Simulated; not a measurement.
# Hf2Br: a first pass over candidate cells

Computed with an electronic-structure code, DFT PBE, scalar-relativistic, plane waves, PAW. The screen uses 420 eV, coarse Γ-centred meshes (up to 0.6 Å⁻¹ on the start cell), Gaussian smearing of 0.2 eV, tolerances of 0.08 eV/Å and 0.8 GPa and 16 steps at most, with the symmetry of each start kept. No spin polarisation. Energies are free energies per atom, good to about 0.1 eV/atom between metallic cells, end volumes are rough, and groups of ends are read at 0.1 Å.

The candidates are structure types from databases with the species swapped, cells proposed by chemical analogy and random cells on Wyckoff sites, with guessed sizes.

| # | made from | sites | V start (Å³/atom) |
| --- | --- | --- | --- |
| 1 | Nd2Mg cell (I4/mmm) | Hf 4e; Br 2a | 31.6 |
| 2 | proposed by analogy (R-3m) | Hf 6c; Br 3a | 23.4 |
| 3 | random sites (Fd-3m) | Hf 16c; Br 8a | 26.4 |
| 4 | proposed by analogy (P-3m1) | Hf 2d, 2d; Br 2d | 23.4 |
| 5 | TiO2 cell (C2/c) | Hf 8f; Br 4e | 26.6 |
| 6 | CaGe2 cell (P-3m1) | Hf 2d; Br 1a | 27.0 |
| 7 | random sites (Fmmm) | Hf 8f; Br 4a | 26.6 |
| 8 | Ag2Se cell (Cmce) | Hf 8f; Br 4a | 22.1 |
| 9 | Ag2S cell (Fm-3m) | Hf 8c; Br 4a | 23.2 |
| 10 | proposed by analogy (P6_3/mmc) | Hf 4f; Br 2b | 23.4 |
| 11 | random sites (P4mm) | Hf 2c; Br 1a | 28.6 |
| 12 | TmGa2 cell (Imma) | Hf 8h; Br 4e | 23.4 |
| 13 | random sites (P6/mmm) | Hf 2c; Br 1a | 26.4 |
| 14 | random sites (P3m1) | Hf 1c, 1a; Br 1a | 25.8 |
| 15 | random sites (Cmmm) | Hf 4j; Br 2d | 27.8 |
| 16 | random sites (R3m) | Hf 3a, 3a; Br 3a | 27.6 |
| 17 | proposed by analogy (P-3m1) | Hf 2d; Br 1a | 23.4 |
| 18 | random sites (P6_3mc) | Hf 2b, 2b; Br 2b | 30.2 |
| 19 | random sites (Pmmn) | Hf 2b, 2b; Br 2a | 25.4 |
| 20 | TiMo2 cell (Fmmm) | Hf 8i; Br 4a | 23.2 |
| 21 | HoMn2 cell (Fd-3m) | Hf 16d; Br 8a | 25.8 |
| 22 | Cu2S cell (Imm2) | Hf 4d; Br 2a | 22.8 |
| 23 | random sites (Fmm2) | Hf 8c; Br 4a | 27.7 |
| 24 | TbSi2 cell (P6/mmm) | Hf 2d; Br 1a | 23.1 |
| 25 | Ca2As cell (I4/mmm) | Hf 4c, 4e; Br 4e | 28.0 |
| 26 | random sites (R-3m) | Hf 6c; Br 3b | 25.0 |
| 27 | BeI2 cell (Ibam) | Hf 8j; Br 4a | 25.7 |
| 28 | NiI2 cell (R-3m) | Hf 6c; Br 3a | 20.8 |
| 29 | proposed by analogy (P-3m1) | Hf 2c, 2d; Br 2d | 23.4 |
| 30 | random sites (I-4m2) | Hf 2c, 2b; Br 2d | 23.8 |
| 31 | random sites (Immm) | Hf 4i; Br 2c | 26.3 |

Problem. Rank the ends, and say which starts fall together.

Solution. The lowest end has space group P-3m1 (No. 164) and 24.8 Å³/atom; only candidate 29 reaches it. The lowest start before relaxing, candidate 29, is that one. 1 other end lies within 0.1 eV/atom of it, so the top isn't resolved yet.

```tsv
#	E start (eV/atom)	E end (eV/atom)	end group	V end (Å³/atom)	finished	same end as
29	0.03	0.00	P-3m1	24.8	yes	-
4	0.06	0.03	P-3m1	24.5	yes	-
10	0.62	0.28	P6_3/mmc	22.0	yes	-
14	2.67	0.28	P3m1	23.3	yes	-
28	1.29	0.33	R-3m	22.3	yes	-
6	1.84	0.33	P-3m1	22.8	yes	-
2	0.77	0.33	R-3m	22.3	yes	28
17	0.78	0.34	P-3m1	22.7	yes	6
23	4.01	0.35	Fmm2	21.4	stopped early	-
18	2.09	0.42	P6_3/mmc	20.2	stopped early	-
1	1.36	0.45	I4/mmm	23.3	yes	-
20	0.55	0.45	Fmmm	22.4	yes	-
19	2.21	0.47	Pmmn	21.8	stopped early	-
5	1.59	0.50	C2/c	22.0	yes	-
27	3.34	0.57	Ibam	23.6	stopped early	-
8	1.07	0.69	Cmce	21.8	stopped early	-
31	3.10	0.78	Immm	21.3	stopped early	-
22	1.32	0.83	Imm2	23.0	yes	-
25	1.23	0.87	I4/mmm	21.2	yes	-
26	1.23	0.99	R-3m	22.8	yes	-
13	3.00	1.09	P6/mmm	24.2	yes	-
15	3.48	1.09	Cmmm	24.5	yes	-
12	1.56	1.09	Imma	24.3	yes	-
9	1.13	1.13	Fm-3m	23.2	yes	-
7	1.32	1.19	I4/mmm	26.4	yes	-
30	1.69	1.23	I-4m2	24.3	yes	-
21	1.23	1.23	Fd-3m	25.8	yes	-
24	2.63	1.29	P6/mmm	24.2	yes	-
16	1.86	1.33	R-3m	25.6	yes	-
11	2.13	1.37	P4mm	27.3	yes	-
3	10.52	3.04	Fd-3m	65.0	yes	-
```

Energies count from the lowest end; groups are read at 0.1 Å. Cells stopped early, at the step cap or the time limit, are upper bounds. Ends are matched loosely, so a merged end can be a slightly distorted copy, and ends listed apart can be strained forms of one structure.

Weakly bound directions are ill-defined at this level, which has no dispersion term (P-3m1 at 24.8 Å³/atom, P-3m1 at 24.5 Å³/atom), and this can change margins and order among such cells. These runs have no spin–orbit coupling, which can matter for Hf. A magnetic state wasn't ruled out in cells without spin, among them P3m1. The runs shown took about 100 CPU minutes on Intel(R) Xeon(R) Processor @ 2.50GHz (Skylake/Cascade Lake), a shared host. Some types were kept out of the candidates beforehand, so the set may lack a known form.
